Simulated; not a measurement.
Input

```yaml
crystal:
  lattice:
    - [-2.6148916593, 2.2762892724, 1.1030320778]
    - [2.2762892724, -2.6148916593, 1.1030320778]
    - [1.9120627281, 1.9120627281, -1.7231829697]
  atoms:
    - { symbol: Co, position: [0.9890403338, 0.0109596662, 0.0] }
    - { symbol: Co, position: [0.7609596662, 0.2390403338, 0.5] }
hamiltonian:
  xc: lda
  pseudopotentials:
    kind: paw
    paw:
      Co: "pseudopotentials/Co.paw"
basis:
  ecutwfc: 420
  fft_grid_basis: typed
kpoints:
  mp_grid: { grid: [21, 21, 15], shift: [0, 0, 0] }
magnetization:
  spin_polarized: false
scf:
  occupations: { method: fermi_dirac, width: 0.1 }
  lower_state_search: "off"
output:
  stress: true
```

Output

```
Warning: the record states the generating functional pbe (its physics header spells it `PBE`), which answers neither for hamiltonian.xc's functional nor for the lda family's — results may be inconsistent (PPs are generated against a specific XC)
Engine: dft, aarch64-unknown-linux-gnu
Pseudopotentials: kind: paw
Pseudopotential: Co, paw, valence charge 17, recommended cutoff 420 eV (normal) 
Functional definition: SPW92
  exchange = slater_x
  correlation = pw_c
Crystal: 2 atoms, lattice volume = 17.778 Å³
Basis set: ecut = 420 eV, 343 PW (Γ)
Bands: 21, of which v1, the nominal top of the filled ones, is band 17 counted from 1 (16 counted from 0)
Symmetry: 4 space group operations
Space group: C2/c (ITA 15), of the structure as read, at distance tolerance 2.6e-5 Å
k-points: 1738 of 6615
Non-local potential: Co, projectors of the file, l = 0: 3, l = 1: 2, l = 2: 3, l = 3: 1
PAW form: soft (Blöchl's): semilocal exchange-correlation on the pseudo side does not see the compensation charge
PAW frozen core: Co, regenerated for the run's functional, and the local potential with it (the file was generated under x = pbe(κ = 0.804, μ = 0.2195149727645171), c = pbe(β = 0.06672455060314922))
PAW one-centre angular grid: Co, 590 points (default); XC on 64 Gauss nodes
Initial density: superposition of atomic densities (neutral atoms: chi_scale 0, normalization atom), corrected by the library's trained network
Initial wavefunctions: pseudopotential atomic-orbital guess
Functional: x = slater, c = lda
SCF iter   1: F=—  HF=-10124.614633 eV  |F-HF|=—  |Δ(HF+E_count)|=         —  Δρ=3.55e-2  dr2=9.65e-2  ethr=1.77e-3  ⟨swp⟩=4.4  Hψ=134561  notcnv=0
SCF iter   2: F=—  HF=-10124.594891 eV  |F-HF|=—  |Δ(HF+E_count)|=   1.97e-2  Δρ=1.27e-2  dr2=1.26e-2  ethr=2.84e-4  ⟨swp⟩=2.8  Hψ=66469  notcnv=0
SCF iter   3: F=—  HF=-10124.592201 eV  |F-HF|=—  |Δ(HF+E_count)|=   2.69e-3  Δρ=1.54e-3  dr2=1.77e-4  ethr=3.70e-5  ⟨swp⟩=2.6  Hψ=61128  notcnv=0
SCF iter   4: F=—  HF=-10124.592148 eV  |F-HF|=—  |Δ(HF+E_count)|=   5.28e-5  Δρ=3.99e-4  dr2=4.56e-5  ethr=5.20e-7  ⟨swp⟩=2.0  Hψ=58090  notcnv=0
SCF iter   5: F=—  HF=-10124.592129 eV  |F-HF|=—  |Δ(HF+E_count)|=   1.86e-5  Δρ=1.68e-4  dr2=9.52e-7  ethr=1.34e-7  ⟨swp⟩=2.0  Hψ=52013  notcnv=0
SCF iter   6: F=-10124.592131 eV  HF=-10124.592131 eV  |F-HF|=4.68e-8  |Δ(HF+E_count)|=   1.58e-6  Δρ=3.19e-5  dr2=5.00e-8  ethr=2.94e-10  ⟨swp⟩=5.0  Hψ=163763  notcnv=0
SCF 1 converged in 6 iterations: F = -10124.592131 eV  dr2 = 5.00e-8
SCF converged after 6 iterations
Free energy (F): -10124.592131 eV
Harris-Foulkes:  -10124.592131 eV  (|F-HF|=4.68e-8)
Internal energy: -10124.480634 eV  (E = F + TS)
E sigma→0 (E₀):  -10124.536383 eV
Entropy (-TS):   -0.111497 eV (-55.748 meV/atom)
Fermi energy:    23.280338 eV
--- Per-component energies (eV) ---
  E_band       = -341.492870
  E_kinetic    = 926.379400
  E_local      = -5210.518887  (includes V_loc(G=0)·N_el)
  E_nonlocal   = 921.081178
  E_hartree    = 2212.829330
  E_xc         = -320.984667
  E_vxc        = -416.795452  (∫ρ·V_xc dr)
  E_paw        = -2909.127353  (= ΣΔE_a)
  E_vpaw       = -987.291470  (= ΣTr[D̂ρ^β])
  E_aug_tail   = 0.000065  (compensation charges beyond the density's cutoff)
  E_ewald      = -5744.976200
  E_core_change = 0.836501  (= ΣΔE_core)
  E_smearing   = -0.111497  (= −TS)
  E_closure    = 0.000000  (closes the sum)
  Σ components = -10124.592131   (vs F -10124.592131, Δ=0.00e0)
--- Stress (GPa, compression-positive) ---
       50.905931      -0.448588       0.905246
       -0.448588      50.905931       0.905246
        0.905246       0.905246      44.838080
  P = ⅓ Tr σ = 48.8833 GPa (488.833 kbar)
```

Time and hardware: the run behind this (2 atoms in its input) needed 20 s of wall time on 2 threads (processor not recorded). The program was a development build.
